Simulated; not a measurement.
Computed with DFT PBE, scalar-relativistic, plane waves, PAW. Settings: cutoff 420 eV, Γ-centred meshes spaced at most about 0.3 Å⁻¹, and about 0.25 Å⁻¹ or finer for metals (2π included), Gaussian smearing. No spin polarisation.

These are static total energies at zero pressure.

Compare these two cells of AlIn3Sb2N2, each relaxed at this level.

A.

```
CELL_PARAMETERS angstrom
3.29853 0.00000 0.00000
-1.64926 2.85661 0.00000
0.00000 0.00000 18.07467
ATOMIC_POSITIONS crystal
Al 0.33333 0.66667 0.02300
In 0.66667 0.33333 0.86781
In 0.33333 0.66667 0.52695
In 0.66667 0.33333 0.17752
Sb 0.33333 0.66667 0.69665
Sb 0.66667 0.33333 0.33794
N 0.66667 0.33333 0.99315
N 0.33333 0.66667 0.12698
```

B.

```
CELL_PARAMETERS angstrom
7.09293 0.00000 0.00000
0.00000 7.41208 0.00000
0.00000 0.00000 6.88137
ATOMIC_POSITIONS crystal
Al 0.00000 0.74894 0.94956
Al 0.50000 0.25106 0.44956
In 0.74149 0.61507 0.55930
In 0.25851 0.61507 0.55930
In 0.50000 0.78567 0.96403
In 0.00000 0.21433 0.46403
In 0.24149 0.38493 0.05930
In 0.75851 0.38493 0.05930
Sb 0.00000 0.84093 0.33741
Sb 0.50000 0.88459 0.36499
Sb 0.50000 0.15907 0.83741
Sb 0.00000 0.11541 0.86499
N 0.23182 0.63975 0.88270
N 0.76818 0.63975 0.88270
N 0.73182 0.36025 0.38270
N 0.26818 0.36025 0.38270
```

Problem. Which is lower in energy, and by how much?

Solution. A is lower, by 190 meV/atom. A has space group P3m1 (No. 156), 21.3 Å³/atom and no gap on its mesh; B has space group Pmn2_1 (No. 31), 22.6 Å³/atom and no gap. Counting N or Sb atoms around Al and In (for each partner element, those within 1.25 times its shortest distance or 1.15 times the sum of covalent radii, where it is the nearest in units of that sum or under 1.3; a plus sign parts groups by distance over the sum of covalent radii; a slash parts the counts of unlike sites), A has Al 4, In 1/1+3/4 and B has Al 4, In 4. In A, around Al lie 4 N at 1.88–1.98 Å; around In on its first site lie 1 N at 2.27 Å, 6 In at 3.30 Å, 3 Al at 3.39 Å and 3 Sb at 3.63 Å; around Sb on its first site lie 1 In at 3.07 Å, 6 Sb at 3.30 Å and 3 In at 3.63 Å; around N on its first site lie 3 Al at 1.98 Å and 1 In at 2.27 Å; 4 more sites not described. In B, Al has 2 N at 1.89 Å and 2 Sb at 2.75–2.78 Å; In on a site of symmetry 1 has 2 N at 2.24–2.25 Å and 2 Sb at 2.91–2.95 Å; Sb on its first site is surrounded by 1 Al at 2.75 Å and 3 In at 2.90–2.91 Å; around N lie 1 Al at 1.89 Å and 3 In at 2.24–2.26 Å; 2 more sites not described. Both come from invented guesses.

Weakly bound directions are ill-defined at this level, which has no dispersion term (P3m1), and this can change margins and order among such cells. These runs have no spin–orbit coupling, which can matter for Sb. The zero gap of Pmn2_1 may come from the functional, which often closes small gaps. Cells relaxed within their symmetry can be saddle points.
